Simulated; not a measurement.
# Relaxing antimony (bcc)

The calculation used an electronic-structure code, DFT, PBEsol, plane waves (420 eV) with PAW, scalar-relativistic. (PAW data from PBE, frozen cores regenerated.)

k-point mesh 12×12×12, Fermi-Dirac smearing 0.1 eV, no spin polarisation. Cell and atoms relax.

Starting structure:

```yaml
crystal:
  lattice:
    - [-1.8941349331, 1.8941349331, 1.8941349331]
    - [1.8941349331, -1.8941349331, 1.8941349331]
    - [1.8941349331, 1.8941349331, -1.8941349331]
  atoms:
    - { symbol: Sb, position: [0.0, 0.0, 0.0] }
hamiltonian:
  xc: pbesol
  pseudopotentials:
    kind: paw
    paw:
      Sb: "pseudopotentials/Sb.paw"
basis:
  ecutwfc: 420
  fft_grid_basis: typed
kpoints:
  mp_grid: { grid: [12, 12, 12], shift: [0, 0, 0] }
magnetization:
  spin_polarized: false
scf:
  occupations: { method: fermi_dirac, width: 0.1 }
relax:
  max_steps: 60
  f_tol: 0.01
  cell: {}
```

The pressure at the start is -2.8 GPa. By how much does the volume change?

From 27.18 to 25.98 Å³ per atom, -4.4 %. The final cell has a = 3.732 Å.

How much energy does the relaxation gain?

11.1 meV per atom.

Path of the relaxation (the plane waves are chosen anew near the end, which can shift the energy a little):

```json
{"step": "0", "E − E(final) (meV/atom)": "11.07", "V (Å³/atom)": "27.183", "P (GPa)": "-2.83", "max force (eV/Å)": "0.000"}
{"step": "1", "E − E(final) (meV/atom)": "1.17", "V (Å³/atom)": "25.549", "P (GPa)": "1.21", "max force (eV/Å)": "0.000"}
{"step": "2", "E − E(final) (meV/atom)": "-0.30", "V (Å³/atom)": "26.016", "P (GPa)": "-0.10", "max force (eV/Å)": "0.000"}
{"step": "3", "E − E(final) (meV/atom)": "-0.32", "V (Å³/atom)": "25.981", "P (GPa)": "0.00", "max force (eV/Å)": "0.000"}
{"step": "4", "E − E(final) (meV/atom)": "0.00", "V (Å³/atom)": "25.981", "P (GPa)": "0.00", "max force (eV/Å)": "0.000"}
```

The PBEsol relaxation behind this took 1.8 s (wall time) on 2 threads of AMD EPYC 9R45 (Zen 5). Launch command: `dft run input.yaml --threads 2 --pin off --max-ram 5120MiB --backend cpu --events-out ev --progress --plain --runs-dir out`. The host was shared, and the program was a development build.
